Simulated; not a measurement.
Elements on the sites of an ideal bcc lattice, at a guessed lattice constant:

```xyz
12
Lattice="-3.6618 -3.6618 3.6618 -3.6618 3.6618 -3.6618 1.8309 -5.4927 -5.4927" Properties=species:S:1:pos:R:3 pbc="T T T"
Li   -1.8309   -5.4927   -1.8309
Li   -1.8309    1.8309   -1.8309
Ca   -3.6618   -3.6618   -3.6618
Ca   -1.8309   -1.8309   -1.8309
Ca   -3.6618    0.0000    0.0000
Sc   -1.8309   -1.8309   -5.4927
Sc   -3.6618   -3.6618    0.0000
Ti   -1.8309   -1.8309    1.8309
Zn    0.0000   -3.6618   -3.6618
Zn   -5.4927   -1.8309   -1.8309
Zn   -3.6618    0.0000   -3.6618
Zn    0.0000    0.0000    0.0000
```

Cell and atoms were relaxed without symmetry on coarser meshes and computed once more. Theory: DFT PBE, scalar-relativistic, plane waves, PAW.

Plane waves to 420 eV, a k mesh through Γ of 6×7×5 on the computed 12-atom cell and Gaussian smearing (0.10 eV); no spin polarisation.

The relaxation ran on 2×2×2 (shifted) and then 4×4×3 k points with a smearing of 0.1 eV, from sites shaken by 0.02 Å.

**Question.** What does the relaxation give?

**Answer.** A volume of 21.89 Å³/atom and no gap on the mesh. It lies 0.02 eV/atom below the elements' standard states (static lattices, no corrections for gases). The atoms leave their sites by 1.00 Å (root mean square) and 1.58 Å at most, and the cell stretches by up to 20.9 % at fixed volume, so the lattice hasn't survived.

```yaml
crystal:
  lattice:
    - [-3.23032, -4.46607, 3.97961]
    - [-2.84008, 4.39586, -3.58364]
    - [1.76846, -5.79548, -4.93637]
  atoms:
    - { symbol: Li, position: [0.75539, 0.40107, 0.70484] }
    - { symbol: Li, position: [0.92203, 0.36607, 0.00383] }
    - { symbol: Ca, position: [0.69974, 0.87480, 0.66067] }
    - { symbol: Ca, position: [0.36664, 0.24168, 0.37047] }
    - { symbol: Ca, position: [0.48608, 0.46549, 0.99791] }
    - { symbol: Sc, position: [0.19373, 0.86112, 0.65001] }
    - { symbol: Sc, position: [0.83312, 0.16419, 0.31061] }
    - { symbol: Ti, position: [0.36856, 0.87980, 0.99739] }
    - { symbol: Zn, position: [0.17327, 0.42524, 0.68959] }
    - { symbol: Zn, position: [0.89080, 0.66940, 0.30494] }
    - { symbol: Zn, position: [0.31273, 0.70196, 0.30449] }
    - { symbol: Zn, position: [0.00259, 0.94151, 0.00168] }
```

Spin polarisation was left out, and a magnetic state may lie lower.

Cost: 2 runs of about 23 core-minutes in all (earlier runs that led there not counted), on AMD EPYC 7571 (shared hosts).